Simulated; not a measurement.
**Is this Cu4Sn structure a true minimum?**

The structure comes from a generated guess, relaxed at this level; another structure or a mixture of phases may lie lower.

These are results of DFT PBE, scalar-relativistic, plane waves, PAW, not measurements. Settings: cutoff 420 eV, Γ-centred mesh 12×12×12 on the computed 5-atom cell, Gaussian smearing of 0.10 eV; no spin polarisation.

The cell below (5 atoms, space group I4/m (No. 87)) is relaxed within its symmetry.

```cif
data_structure
_symmetry_space_group_name_H-M 'P 1'
_symmetry_Int_Tables_number 1
_cell_length_a 4.6956
_cell_length_b 4.6956
_cell_length_c 4.6956
_cell_angle_alpha 99.487
_cell_angle_beta 99.487
_cell_angle_gamma 132.095
_cell_volume 70.21
loop_
_atom_site_label
_atom_site_type_symbol
_atom_site_fract_x
_atom_site_fract_y
_atom_site_fract_z
_atom_site_occupancy
Cu1 Cu 0.18873 0.40283 0.59156 1
Cu2 Cu 0.59717 0.18873 0.78590 1
Cu3 Cu 0.40283 0.81127 0.21410 1
Cu4 Cu 0.81127 0.59717 0.40844 1
Sn1 Sn 0.00000 0.00000 0.00000 1
```

For the test a repeat of it with 10 atoms (edges 4.70, 4.70, 7.15 Å) was strained at random (σ = 1.5 % a component), the atoms were moved at random (σ = 0.05 Å), and all was relaxed again on a coarse 6×6×6 mesh (in the run’s order of axes) with 0.20 eV smearing, with no symmetry imposed.

Task: Does it come back?

Result: It returns, within 1 meV/atom of the unmoved cell on that mesh and with the same symmetry when read at 0.1 Å (P-1 at 0.01 Å, so small strains and shifts remain). No instability shows in this cell; modes of other wave vectors, which need another repeat, aren't tested.

Wall time of the runs, where recorded: PBE single point (10 atoms), 24 s; PBE cell relaxation (2 runs, 5 to 10 atoms), 82 s to 5.3 min each. They ran on one thread of AMD EPYC 9R45 (Zen 5). Launch command: `dft run input.yaml --threads 1 --pin off --max-ram 2560MiB --backend cpu --events-out ev --progress --plain --runs-dir out`. Each time covers all that its run computed. The hosts were shared, and the program was a development build.
